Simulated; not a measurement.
## Sr, bcc: geometry optimisation

These are results of DFT, LDA (PW92), plane waves (420 eV) with PAW, scalar-relativistic, not measurements. (PAW data from PBE, frozen cores regenerated.)

k-point mesh 9×9×9, Fermi-Dirac smearing 0.1 eV, no spin polarisation. Cell and atoms relax.

Starting structure:

```
Sr
1.0
    -2.41471    2.41471    2.41471
     2.41471   -2.41471    2.41471
     2.41471    2.41471   -2.41471
Sr
1
Cartesian
  0.0000 0.0000 0.0000
```

**Question.** What cell does the relaxation end in?

**Answer.** Im-3m with a = 4.574 Å; 47.83 Å³ per atom against 56.32 at the start (-15.1 %).

**Question.** How much energy does the relaxation gain?

**Answer.** 50.1 meV per atom.

The run behind this took 1.4 s of wall time on 2 threads (processor not recorded). The program was a development build.
